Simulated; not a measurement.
**ZnSnN2: a trial structure relaxed**

Where does this trial cell of ZnSnN2 go when cell and atoms are let free?

Method: DFT PBE, scalar-relativistic, plane waves, PAW.

**1. The starting structure**

It takes space group P-6m2 (No. 187, hexagonal). The conventional cell has a = 2.967 Å, b = 2.967 Å, c = 8.059 Å, α = 90.00°, β = 90.00°, γ = 120.00°. Zn (site symmetry -6m2) has 6 N at 2.23 Å as nearest neighbours. Around Sn (site symmetry -6m2) lie 2 N at 2.60 Å and 6 Sn at 2.97 Å. N (site symmetry 3m) is surrounded by 3 Zn at 2.23 Å and 1 Sn at 2.60 Å.

As a file:

```
CELL_PARAMETERS angstrom
2.96659 0.00000 0.00000
-1.48329 2.56914 0.00000
0.00000 0.00000 8.05914
ATOMIC_POSITIONS crystal
Zn 0.66667 0.33333 0.50000
Sn 0.33333 0.66667 0.00000
N 0.33333 0.66667 0.67708
N 0.33333 0.66667 0.32292
```

A structure generator made this guess: species swapped into a database cell of TaInSe2 (P-6m2, No. 187), with Zn on the Ta sites, Sn on the In sites and N on the Se sites. Lengths come from tabulated atomic sizes and are only a guess.

**2. A first look at the guess**

Contents of input.yaml:

```yaml
crystal:
  lattice:
    - [2.96658625, 0.0, 0.0]
    - [-1.48329313, 2.56913906, 0.0]
    - [0.0, 0.0, 8.05914148]
  atoms:
    - { symbol: Zn, position: [0.66666667, 0.33333333, 0.5] }
    - { symbol: Sn, position: [0.33333333, 0.66666667, 0.0] }
    - { symbol: "N", position: [0.33333333, 0.66666667, 0.67707682] }
    - { symbol: "N", position: [0.33333333, 0.66666667, 0.32292318] }
basis:
  ecutwfc: 420
kpoints:
  mp_grid: { grid: [6, 6, 2] }
hamiltonian:
  xc: pbe
scf:
  occupations: { method: gaussian, width: 0.1 }
  lower_state_search: "off"
output:
  forces: true
  stress: true
  eigenvalues: true
```

Run with:

```console
$ dft run input.yaml --threads 1 --pin off --max-ram 2048MiB --backend cpu --events-out ev --progress --plain --runs-dir out
```

Standard output, shortened:

```text
[...]
SCF converged after 8 iterations
Free energy (F): -10105.179633 eV
[...]
E sigma→0 (E₀):  -10105.161671 eV
Entropy (-TS):   -0.035923 eV (-8.981 meV/atom)
Fermi energy:    7.923833 eV
[...]
--- Forces (eV/Å), atoms counted from 1 ---
  atom   1  Zn     0.00000000    -0.00000000     0.00000000
  atom   2  Sn     0.00000000     0.00000000     0.00000000
  atom   3  N      0.00000000     0.00000000    -0.58003262
  atom   4  N      0.00000000     0.00000000     0.58003262
[...]
--- Stress (GPa, compression-positive) ---
        3.059666       0.000000       0.000000
        0.000000       3.059666       0.000000
        0.000000       0.000000     -29.033592
  P = ⅓ Tr σ = -7.6381 GPa (-76.381 kbar)
--- Band table (eV; the first three rows and the last of 14) ---
  k-point 0: bands = ["-13.3060", "-13.2955", "-13.2955", "-12.9841", "-12.9841", "-6.3285", "-5.2388", "-2.2793", "1.6400", "1.9029", "1.9029", "2.2074", "2.2074", "4.5204", "4.8126", "8.8146", "8.8146", "9.0296", "9.0296", "10.5290", "12.5711", "17.9208"]
[...]
```

It took 1.8 s on 1 thread of Arm Neoverse V2, shared host; peak memory 0.29 GiB.

Read-out: pressure -7.6 GPa, largest force 0.58 eV/Å, gap on this mesh none (metal). A cheap, loose relaxation comes first.

**3. Rough relaxation on the coarse mesh**

input.yaml, as its differences from that of step 2:

```diff
@@ -23 +23,6 @@
   eigenvalues: true
+relax:
+  adjacent_minimum: "off"
+  f_tol: 0.04
+  max_steps: 70
+  cell: { stress_tol: 0.4 }
```

Run with:

```console
$ dft run input.yaml --threads 1 --pin off --max-ram 2048MiB --backend cpu --events-out ev --progress --plain --runs-dir out
```

Standard output:

```text
Warning: RAYON_NUM_THREADS=1 ignored (pool sized by the plan → 1); use --threads N
Engine: dft, aarch64-unknown-linux-gnu
Pseudopotentials: kind: paw
Pseudopotential: Zn, paw, valence charge 12, recommended cutoff 420 eV (normal), Zn.paw
Pseudopotential: Sn, paw, valence charge 14, recommended cutoff 420 eV (normal), Sn.paw
Pseudopotential: N, paw, valence charge 5, recommended cutoff 420 eV (normal), N.paw
Functional definition: PBE
  parameter kappa = 0.804
  parameter beta = 0.06672455060314922
  exchange = pbe_x(kappa = kappa, mu = beta*pi^2/3)
  correlation = pbe_c(beta = beta)
Crystal: 4 atoms, lattice volume = 61.423 Å³
Basis set: ecut = 420 eV, 1167 PW (Γ), exchange–correlation on 40×40×108 points (8 copies of the dense FFT grid, shifted against one another)
Bands: 22, of which v1, the nominal top of the filled ones, is band 18 counted from 1 (17 counted from 0)
Symmetry: 12 space group operations
Space group: P-6m2 (ITA 187), of the structure as read, at distance tolerance 3.9e-5 Å
k-points: 14 of 72 (time reversal used)
Non-local potential: Zn, projectors of the file, l = 0: 2, l = 1: 2, l = 2: 3, l = 3: 1
Non-local potential: Sn, projectors of the file, l = 0: 2, l = 1: 2, l = 2: 2, l = 3: 2
Non-local potential: N, projectors of the file, l = 0: 2, l = 1: 2, l = 2: 1
PAW form: soft (Blöchl's): semilocal exchange-correlation on the pseudo side does not see the compensation charge
PAW one-centre angular grid: Zn, 590 points (default); XC on 64 Gauss nodes
PAW one-centre angular grid: Sn, 590 points (default); XC on 64 Gauss nodes
PAW one-centre angular grid: N, 110 points (default); XC on 64 Gauss nodes
Initial density: superposition of atomic densities (neutral atoms: chi_scale 0, normalization atom), corrected by the library's trained network
Initial wavefunctions: pseudopotential atomic-orbital guess
Functional: x = pbe(κ = 0.804, μ = 0.2195149727645171), c = pbe(β = 0.06672455060314922)
SCF iter   1: F=—  HF=-10105.183091 eV  |F-HF|=—  |Δ(HF+E_count)|=         —  Δρ=6.71e-3  dr2=1.41e-2  ethr=1.77e-3  ⟨swp⟩=5.9  Hψ=1510  notcnv=0
preconditioner: auto → Kerker (q_TF=auto, 2.496 Å⁻¹)  [metal: Δε(μ)=0.021 eV  Ē_g=12.774 eV  σ=0.100 eV  W_gap=0.12  n_scr=12 (ndim 8)  ℏωp=28.4 eV  f_vac=0.000  D(μ)=6.89/eV (n_scr^D=82)]
SCF iter   2: F=—  HF=-10105.180161 eV  |F-HF|=—  |Δ(HF+E_count)|=   2.93e-3  Δρ=2.58e-3  dr2=2.57e-3  ethr=3.92e-5  ⟨swp⟩=2.4  Hψ=629  notcnv=0
SCF iter   3: F=—  HF=-10105.179727 eV  |F-HF|=—  |Δ(HF+E_count)|=   4.34e-4  Δρ=1.21e-3  dr2=7.86e-4  ethr=7.13e-6  ⟨swp⟩=2.3  Hψ=419  notcnv=0
SCF iter   4: F=—  HF=-10105.179563 eV  |F-HF|=—  |Δ(HF+E_count)|=   1.64e-4  Δρ=4.34e-4  dr2=1.05e-4  ethr=2.18e-6  ⟨swp⟩=2.0  Hψ=374  notcnv=0
SCF iter   5: F=—  HF=-10105.179561 eV  |F-HF|=—  |Δ(HF+E_count)|=   1.38e-6  Δρ=1.47e-4  dr2=2.20e-5  ethr=2.92e-7  ⟨swp⟩=2.0  Hψ=489  notcnv=0
SCF iter   6: F=—  HF=-10105.179633 eV  |F-HF|=—  |Δ(HF+E_count)|=   7.15e-5  Δρ=7.04e-5  dr2=5.89e-6  ethr=6.11e-8  ⟨swp⟩=3.0  Hψ=645  notcnv=0
SCF iter   7: F=—  HF=-10105.179633 eV  |F-HF|=—  |Δ(HF+E_count)|=   1.86e-8  Δρ=1.80e-5  dr2=3.88e-7  ethr=1.64e-8  ⟨swp⟩=2.0  Hψ=433  notcnv=0
SCF iter   8: F=-10105.179633 eV  HF=-10105.179633 eV  |F-HF|=1.06e-8  |Δ(HF+E_count)|=   1.28e-7  Δρ=6.33e-6  dr2=2.78e-8  ethr=2.78e-10  ⟨swp⟩=6.2  Hψ=1285  notcnv=0
SCF 1 converged in 8 iterations: F = -10105.179633 eV  dr2 = 2.78e-8
relax step   1: F+E_penalty+E_count = -10105.17963301 eV  Δ(F+E_penalty+E_count) = +0.000e0 eV  max|allowed force component| = 5.800e-1 eV/Å  Δτ_max = 0.0000 Å  P = -7.638 GPa  Ω = 61.423 Å³  (8 SCF iters, dr2 threshold 1.00e-7 eV, accepted)
Crystal: 4 atoms, lattice volume = 59.674 Å³
Basis set: ecut = 420 eV, 1141 PW (Γ), exchange–correlation on 40×40×108 points (8 copies of the dense FFT grid, shifted against one another)
Initial density: handed on by an earlier stage of this run
Initial wavefunctions: those handed on with the density
iter 1 solved again at ethr=7.00e-4 eV; its pass at ethr=3.10e-3 eV (dr2=2.52e-1 eV) is discarded
SCF iter   1: F=—  HF=-10105.809548 eV  |F-HF|=—  |Δ(HF+E_count)|=         —  Δρ=1.78e-2  dr2=2.53e-1  ethr=7.00e-4  ⟨swp⟩=1.1  Hψ=1908  notcnv=0
preconditioner: auto → Kerker (q_TF=auto, 2.508 Å⁻¹)  [metal: Δε(μ)=0.065 eV  Ē_g=13.032 eV  σ=0.100 eV  W_gap=0.34  n_scr=12 (ndim 8)  ℏωp=28.8 eV  f_vac=0.000  D(μ)=4.97/eV (n_scr^D=50)]
SCF iter   2: F=—  HF=-10105.786710 eV  |F-HF|=—  |Δ(HF+E_count)|=   2.28e-2  Δρ=6.82e-3  dr2=4.65e-2  ethr=7.00e-4  ⟨swp⟩=1.4  Hψ=319  notcnv=0
SCF iter   3: F=—  HF=-10105.781940 eV  |F-HF|=—  |Δ(HF+E_count)|=   4.77e-3  Δρ=1.98e-3  dr2=2.60e-3  ethr=1.29e-4  ⟨swp⟩=1.9  Hψ=378  notcnv=0
SCF iter   4: F=—  HF=-10105.781319 eV  |F-HF|=—  |Δ(HF+E_count)|=   6.21e-4  Δρ=8.28e-4  dr2=1.00e-3  ethr=7.23e-6  ⟨swp⟩=2.0  Hψ=476  notcnv=0
SCF iter   5: F=—  HF=-10105.781237 eV  |F-HF|=—  |Δ(HF+E_count)|=   8.26e-5  Δρ=2.95e-4  dr2=1.61e-4  ethr=2.78e-6  ⟨swp⟩=1.2  Hψ=356  notcnv=0
SCF iter   6: F=—  HF=-10105.781199 eV  |F-HF|=—  |Δ(HF+E_count)|=   3.81e-5  Δρ=8.66e-5  dr2=2.57e-5  ethr=4.46e-7  ⟨swp⟩=2.4  Hψ=431  notcnv=0
SCF iter   7: F=—  HF=-10105.781197 eV  |F-HF|=—  |Δ(HF+E_count)|=   1.99e-6  Δρ=2.51e-5  dr2=2.41e-6  ethr=7.15e-8  ⟨swp⟩=1.5  Hψ=351  notcnv=0
SCF iter   8: F=-10105.781197 eV  HF=-10105.781197 eV  |F-HF|=2.46e-8  |Δ(HF+E_count)|=   1.46e-7  Δρ=7.84e-6  dr2=6.89e-8  ethr=1.11e-9  ⟨swp⟩=7.1  Hψ=1534  notcnv=0
SCF 2 converged in 8 iterations: F = -10105.781197 eV  dr2 = 6.89e-8
relax step   2: F+E_penalty+E_count = -10105.78119655 eV  Δ(F+E_penalty+E_count) = -6.016e-1 eV  max|allowed force component| = 6.011e-1 eV/Å  Δτ_max = 0.0065 Å  P = -7.083 GPa  Ω = 59.674 Å³  energy of the carried Pulay correction = +3.850e-3 eV  (8 SCF iters, dr2 threshold 4.00e-7 eV, accepted)
Crystal: 4 atoms, lattice volume = 57.377 Å³
Basis set: ecut = 420 eV, 1069 PW (Γ), exchange–correlation on 40×40×108 points (8 copies of the dense FFT grid, shifted against one another)
iter 1 solved again at ethr=8.84e-4 eV; its pass at ethr=3.10e-3 eV (dr2=3.18e-1 eV) is discarded
SCF iter   1: F=—  HF=-10106.363227 eV  |F-HF|=—  |Δ(HF+E_count)|=         —  Δρ=1.82e-2  dr2=3.18e-1  ethr=8.84e-4  ⟨swp⟩=1.6  Hψ=2087  notcnv=0
preconditioner: auto → Kerker (q_TF=auto, 2.524 Å⁻¹)  [metal: Δε(μ)=0.045 eV  Ē_g=13.312 eV  σ=0.100 eV  W_gap=0.24  n_scr=10 (ndim 8)  ℏωp=29.4 eV  f_vac=0.000  D(μ)=4.41/eV (n_scr^D=50)]
SCF iter   2: F=—  HF=-10106.335560 eV  |F-HF|=—  |Δ(HF+E_count)|=   2.77e-2  Δρ=6.45e-3  dr2=3.98e-2  ethr=8.83e-4  ⟨swp⟩=2.1  Hψ=364  notcnv=0
SCF iter   3: F=—  HF=-10106.330656 eV  |F-HF|=—  |Δ(HF+E_count)|=   4.90e-3  Δρ=1.48e-3  dr2=8.90e-4  ethr=1.11e-4  ⟨swp⟩=2.1  Hψ=493  notcnv=0
SCF iter   4: F=—  HF=-10106.330130 eV  |F-HF|=—  |Δ(HF+E_count)|=   5.26e-4  Δρ=9.18e-4  dr2=3.34e-4  ethr=2.47e-6  ⟨swp⟩=2.7  Hψ=669  notcnv=0
SCF iter   5: F=—  HF=-10106.330089 eV  |F-HF|=—  |Δ(HF+E_count)|=   4.08e-5  Δρ=3.16e-4  dr2=7.27e-5  ethr=9.28e-7  ⟨swp⟩=2.1  Hψ=498  notcnv=0
SCF iter   6: F=—  HF=-10106.330073 eV  |F-HF|=—  |Δ(HF+E_count)|=   1.60e-5  Δρ=9.82e-5  dr2=9.17e-6  ethr=2.02e-7  ⟨swp⟩=2.3  Hψ=502  notcnv=0
SCF iter   7: F=—  HF=-10106.330071 eV  |F-HF|=—  |Δ(HF+E_count)|=   1.62e-6  Δρ=5.81e-5  dr2=2.36e-6  ethr=2.55e-8  ⟨swp⟩=3.1  Hψ=641  notcnv=0
SCF iter   8: F=-10106.330071 eV  HF=-10106.330071 eV  |F-HF|=1.51e-7  |Δ(HF+E_count)|=   2.03e-7  Δρ=1.22e-5  dr2=2.02e-7  ethr=1.11e-9  ⟨swp⟩=6.1  Hψ=1729  notcnv=0
SCF 3 converged in 8 iterations: F = -10106.330071 eV  dr2 = 2.02e-7
relax step   3: F+E_penalty+E_count = -10106.33007094 eV  Δ(F+E_penalty+E_count) = -5.489e-1 eV  max|allowed force component| = 2.175e-2 eV/Å  Δτ_max = 0.0342 Å  P = -4.695 GPa  Ω = 57.377 Å³  energy of the carried Pulay correction = +9.080e-3 eV  (8 SCF iters, dr2 threshold 4.00e-7 eV, accepted)
[... from here on, the SCF cycles and remarks between the steps are left out ...]
relax step   4: F+E_penalty+E_count = -10106.79179353 eV  Δ(F+E_penalty+E_count) = -4.617e-1 eV  max|allowed force component| = 1.182e-1 eV/Å  Δτ_max = 0.0199 Å  P = -2.354 GPa  Ω = 55.190 Å³  energy of the carried Pulay correction = +1.425e-2 eV  (8 SCF iters, dr2 threshold 4.00e-7 eV, accepted)
relax step   5: F+E_penalty+E_count = -10106.99533423 eV  Δ(F+E_penalty+E_count) = -2.035e-1 eV  max|allowed force component| = 3.742e-2 eV/Å  Δτ_max = 0.0274 Å  P = +3.777 GPa  Ω = 53.412 Å³  energy of the carried Pulay correction = +1.860e-2 eV  (8 SCF iters, dr2 threshold 4.00e-7 eV, accepted)
relax step   6: F+E_penalty+E_count = -10106.99888015 eV  Δ(F+E_penalty+E_count) = -3.546e-3 eV  max|allowed force component| = 1.796e-1 eV/Å  Δτ_max = 0.0055 Å  P = -2.944 GPa  Ω = 57.881 Å³  energy of the carried Pulay correction = +7.915e-3 eV  (8 SCF iters, dr2 threshold 4.00e-7 eV, accepted)
relax step   7: F+E_penalty+E_count = -10107.00516251 eV  Δ(F+E_penalty+E_count) = -6.282e-3 eV  max|allowed force component| = 7.040e-1 eV/Å  Δτ_max = 0.0575 Å  P = -0.136 GPa  Ω = 55.868 Å³  energy of the carried Pulay correction = +1.263e-2 eV  (7 SCF iters, dr2 threshold 4.00e-7 eV, accepted)
relax step   8: F+E_penalty+E_count = -10107.03623394 eV  Δ(F+E_penalty+E_count) = -3.107e-2 eV  max|allowed force component| = 5.086e-3 eV/Å  Δτ_max = 0.0546 Å  P = +0.239 GPa  Ω = 55.625 Å³  energy of the carried Pulay correction = +1.321e-2 eV  (7 SCF iters, dr2 threshold 4.00e-7 eV, accepted)
relax step   9: F+E_penalty+E_count = -10107.05030720 eV  Δ(F+E_penalty+E_count) = -1.407e-2 eV  max|allowed force component| = 2.233e-3 eV/Å  Δτ_max = 0.0000 Å  P = +0.524 GPa  Ω = 55.625 Å³  stress off target by 9.23e-1 GPa  SCF on the basis re-selected at this cell (its energy is not comparable with the rows above)  (6 SCF iters)
relax step  10: F+E_penalty+E_count = -10107.05065245 eV  Δ(F+E_penalty+E_count) = -3.452e-4 eV  max|allowed force component| = 1.307e-2 eV/Å  Δτ_max = 0.0022 Å  P = +0.086 GPa  Ω = 56.015 Å³  energy of the carried Pulay correction = -1.055e-3 eV  (6 SCF iters, dr2 threshold 4.00e-7 eV, accepted)
iter 1 solved again at ethr=2.17e-7 eV; its pass at ethr=3.10e-3 eV (dr2=7.82e-5 eV) is discarded
SCF iter   1: F=—  HF=-10107.051633 eV  |F-HF|=—  |Δ(HF+E_count)|=         —  Δρ=1.60e-4  dr2=4.51e-7  ethr=2.17e-7  ⟨swp⟩=2.6  Hψ=2162  notcnv=0
preconditioner: auto → Kerker (q_TF=auto, 2.534 Å⁻¹)  [metal: Δε(μ)=0.046 eV  Ē_g=13.839 eV  σ=0.100 eV  W_gap=0.25  n_scr=22 (ndim 8)  ℏωp=29.8 eV  f_vac=0.000  D(μ)=2.51/eV (n_scr^D=22)]
SCF iter   2: F=—  HF=-10107.051720 eV  |F-HF|=—  |Δ(HF+E_count)|=   8.69e-5  Δρ=8.19e-5  dr2=1.39e-7  ethr=1.25e-9  ⟨swp⟩=2.1  Hψ=559  notcnv=0
SCF iter   3: F=—  HF=-10107.051750 eV  |F-HF|=—  |Δ(HF+E_count)|=   3.00e-5  Δρ=1.15e-5  dr2=3.88e-9  ethr=3.86e-10  ⟨swp⟩=2.0  Hψ=456  notcnv=0
iter 4 did not close the SCF: its close was put off for the readings that it lacked (scf_convergence_deferred on its scf_iter line)
SCF iter   4: F=-10107.051751 eV  HF=-10107.051751 eV  |F-HF|=1.31e-9  |Δ(HF+E_count)|=   5.47e-7  Δρ=1.75e-6  dr2=1.38e-9  ethr=1.08e-11  ⟨swp⟩=2.0  Hψ=490  notcnv=0
iter 5 did not close the SCF: its close was put off for the readings that it lacked (scf_convergence_deferred on its scf_iter line)
SCF iter   5: F=-10107.051751 eV  HF=-10107.051751 eV  |F-HF|=1.82e-11  |Δ(HF+E_count)|=  7.82e-11  Δρ=4.50e-7  dr2=1.09e-10  ethr=3.83e-12  ⟨swp⟩=2.0  Hψ=403  notcnv=0
SCF iter   6: F=-10107.051751 eV  HF=-10107.051751 eV  |F-HF|=7.46e-11  |Δ(HF+E_count)|=  6.18e-11  Δρ=1.75e-7  dr2=7.93e-12  ethr=1.00e-12  ⟨swp⟩=2.4  Hψ=946  notcnv=0
SCF 11 converged in 6 iterations: F = -10107.051751 eV  dr2 = 7.93e-12
relax step  11: F+E_penalty+E_count = -10107.05175051 eV  Δ(F+E_penalty+E_count) = -1.098e-3 eV  max|allowed force component| = 1.383e-2 eV/Å  Δτ_max = 0.0000 Å  P = +0.107 GPa  Ω = 56.015 Å³  stress off target by 3.08e-1 GPa  SCF on the basis re-selected at this cell (its energy is not comparable with the rows above)  (6 SCF iters)
basis re-selected at this cell: Δ(F+E_penalty+E_count) = -1.098e-3 eV, ΔP = +0.021 GPa vs the last step (what re-selecting the basis moved, of the pressure what is left beyond the Pulay correction that the steps carried, after the strain that the cell walked since its last selection, with what the two solves' SCF thresholds leave and, on support functions, any second-order correction that the steps lacked; it is no measure of the basis error at this ecutwfc). This SCF's stress stands 3.08e-1 GPa from its target on what of the cell is left free (relax.cell.stress_tol is 4.00e-1 GPa) and its largest allowed force component is 1.38e-2 eV/Å (relax.f_tol is 4.00e-2 eV/Å): within both
SCF converged after 6 iterations
Free energy (F): -10107.051751 eV
Harris-Foulkes:  -10107.051751 eV  (|F-HF|=7.46e-11)
Internal energy: -10107.039194 eV  (E = F + TS)
E sigma→0 (E₀):  -10107.045472 eV
Entropy (-TS):   -0.012557 eV (-3.139 meV/atom)
Fermi energy:    9.385824 eV
--- Per-component energies (eV) ---
  E_band       = -21.940561
  E_kinetic    = 568.919357
  E_local      = -2841.707817  (includes V_loc(G=0)·N_el)
  E_nonlocal   = 675.769900
  E_hartree    = 1332.066930
  E_xc         = -635.941472
  E_vxc        = -295.934632  (∫ρ·V_xc dr)
  E_paw        = -6220.160585  (= ΣΔE_a)
  E_vpaw       = -793.121096  (= ΣTr[D̂ρ^β])
  E_aug_tail   = -0.000207  (compensation charges beyond the density's cutoff)
  E_ewald      = -2985.985299
  E_smearing   = -0.012557  (= −TS)
  E_closure    = 0.000000  (closes the sum)
  Σ components = -10107.051751   (vs F -10107.051751, Δ=0.00e0)
--- Forces (eV/Å), atoms counted from 1 ---
  atom   1  Zn     0.00000000     0.00000000     0.00000000
  atom   2  Sn     0.00000000     0.00000000     0.00000000
  atom   3  N     -0.00000000    -0.00000000    -0.01383309
  atom   4  N     -0.00000000    -0.00000000     0.01383309
  max |Σ_I F_I| component: 5.09e-17 eV/Å
--- Stress (GPa, compression-positive) ---
        0.006611       0.000000       0.000000
        0.000000       0.006611       0.000000
        0.000000       0.000000       0.308165
  P = ⅓ Tr σ = 0.1071 GPa (1.071 kbar)
--- Band table (eV; the first three rows and the last of 14) ---
  k-point 0: bands = ["-12.1008", "-12.0464", "-12.0464", "-11.7142", "-11.7142", "-5.7689", "-3.9676", "-0.2579", "3.4210", "3.4210", "3.7049", "3.7089", "3.7089", "7.5134", "7.7558", "9.1580", "9.1580", "9.9728", "9.9728", "14.0953", "14.5788", "19.0110"]
  k-point 1: bands = ["-12.0944", "-12.0464", "-12.0464", "-11.7142", "-11.7142", "-5.6286", "-4.4768", "1.5209", "2.6242", "3.4261", "3.4261", "3.7056", "3.7056", "4.8577", "9.3444", "9.3444", "9.7357", "9.7357", "11.1334", "12.5224", "16.5917", "17.6278"]
  k-point 2: bands = ["-12.0859", "-12.0378", "-11.9883", "-11.7455", "-11.7213", "-5.4837", "-3.8017", "0.1986", "3.3883", "3.5374", "3.6552", "3.6850", "3.7747", "6.9333", "7.8172", "8.7867", "8.8495", "9.0037", "9.9225", "14.5598", "15.4011", "15.9037"]
  k-point 13: bands = ["-11.9458", "-11.9417", "-11.9409", "-11.7996", "-11.7990", "-4.3889", "-3.0731", "3.1307", "3.4821", "3.6977", "3.7939", "3.8242", "5.1908", "5.8379", "5.8587", "5.9816", "6.1787", "6.9527", "9.8433", "10.5208", "13.3201", "17.1332"]
--- Relaxed structure (9 steps of the walk, 9 accepted, 2 SCFs on fresh bases) ---
  F+E_penalty+E_count = -10107.05175051 eV   max|allowed force component| = 1.383e-2 eV/Å   (the final SCF, on the basis selected at the relaxed cell)
  cell:  # Å, volume = 56.0152 Å³
    - [3.1776741450864576, 3.0921585889588657e-9, 0.0]
    - [-1.5888370752211165, 2.751946533047791, 0.0]
    - [0.0, 0.0, 6.405554844306107]
  atoms:
    - { symbol: Zn, position: [0.6666666666666666, 0.33333333333333337, 0.5] }
    - { symbol: Sn, position: [0.3333333333333334, 0.6666666666666667, 1.8834301956933833e-19] }
    - { symbol: N, position: [0.3333333333333334, 0.6666666666666667, 0.6765795221551638] }
    - { symbol: N, position: [0.3333333333333334, 0.6666666666666667, 0.3234204778448361] }
```

Run time: 25 s. Hardware: 1 thread of Arm Neoverse V2, shared host; peak memory 0.34 GiB.

Step by step:

| step | E - E(step 1) (eV/cell) | largest force component (eV/Å) | pressure (GPa) | volume (Å³) |
| --- | --- | --- | --- | --- |
| 1 | 0.0000 | 0.5800 | -7.64 | 61.42 |
| 2 | -0.6016 | 0.6011 | -7.08 | 59.67 |
| 3 | -1.1504 | 0.0217 | -4.69 | 57.38 |
| 4 | -1.6122 | 0.1182 | -2.35 | 55.19 |
| 5 | -1.8157 | 0.0374 | 3.78 | 53.41 |
| 6 | -1.8192 | 0.1797 | -2.94 | 57.88 |
| 7 | -1.8255 | 0.7040 | -0.14 | 55.87 |
| 8 | -1.8566 | 0.0051 | 0.24 | 55.63 |
| 9 | -1.8707 | 0.0022 | 0.52 | 55.63 |
| 10 | -1.8710 | 0.0131 | 0.09 | 56.02 |
| 11 | -1.8721 | 0.0138 | 0.11 | 56.02 |

Step 1 is the start. Steps 9, 11 each repeat the geometry before them on a plane-wave basis chosen anew, so the energy can jump there without any move.

|  | before | after | change |
| --- | --- | --- | --- |
| a (Å) | 2.967 | 3.178 | +7.1 % |
| b (Å) | 2.967 | 3.178 | +7.1 % |
| c (Å) | 8.059 | 6.406 | -20.5 % |
| volume (Å³/atom) | 15.36 | 14.00 | -8.8 % |
| shortest distance (Å) | 2.229 | 2.072 | -7.1 % |
| space group (0.01 Å) | P-6m2 | P-6m2 | same |

Forces and stress were held to the start's 12 operations: a distortion of lower symmetry was not tested.

**4. Coarse relaxation, continued**

The end of the coarse run is made exact in the group found at a tolerance of 0.06 Å and reduced to its primitive cell.

Contents of input.yaml:

```yaml
crystal:
  lattice:
    - [3.1776741451, 0.0, 0.0]
    - [-1.5888370725, 2.7519465346, 0.0]
    - [0.0, 0.0, 6.4055548443]
  atoms:
    - { symbol: Zn, position: [0.6666666667, 0.3333333333, 0.5] }
    - { symbol: Sn, position: [0.3333333333, 0.6666666667, 0.0] }
    - { symbol: "N", position: [0.3333333333, 0.6666666667, 0.6765795222] }
    - { symbol: "N", position: [0.3333333333, 0.6666666667, 0.3234204778] }
basis:
  ecutwfc: 420
kpoints:
  mp_grid: { grid: [6, 6, 4] }
hamiltonian:
  xc: pbe
scf:
  occupations: { method: gaussian, width: 0.1 }
  lower_state_search: "off"
output:
  forces: true
  stress: true
  eigenvalues: true
relax:
  adjacent_minimum: "off"
  f_tol: 0.04
  max_steps: 70
  cell: { stress_tol: 0.4 }
```

Run with:

```console
$ dft run input.yaml --threads 1 --pin off --max-ram 2048MiB --backend cpu --events-out ev --progress --plain --runs-dir out
```

Standard output, shortened:

```text
[...]
relax step   5: F+E_penalty+E_count = -10107.11393103 eV  Δ(F+E_penalty+E_count) = -1.372e-3 eV  max|allowed force component| = 1.574e-2 eV/Å  Δτ_max = 0.0000 Å  P = -0.006 GPa  Ω = 56.456 Å³  stress off target by 9.23e-2 GPa  SCF on the basis re-selected at this cell (its energy is not [...]
SCF converged after 6 iterations
Free energy (F): -10107.113931 eV
[...]
E sigma→0 (E₀):  -10107.108028 eV
[...]
  cell:  # Å, volume = 56.4562 Å³
    - [3.2069889849431714, -2.913380055770558e-11, 0.0]
    - [-1.6034944924463548, 2.777333930632224, 0.0]
    - [0.0, 0.0, 6.338488367602739]
  atoms:
    - { symbol: Zn, position: [0.6666666666666666, 0.3333333333333333, 0.5] }
    - { symbol: Sn, position: [0.33333333333333326, 0.6666666666666666, -1.3540774516359465e-19] }
    - { symbol: N, position: [0.33333333333333326, 0.6666666666666666, 0.6719592646098603] }
    - { symbol: N, position: [0.33333333333333326, 0.6666666666666666, 0.3280407353901397] }
```

Wall time 13 s (1 thread of Arm Neoverse V2, shared host); peak memory 0.35 GiB.

(Part 1 of 2 ends here.)
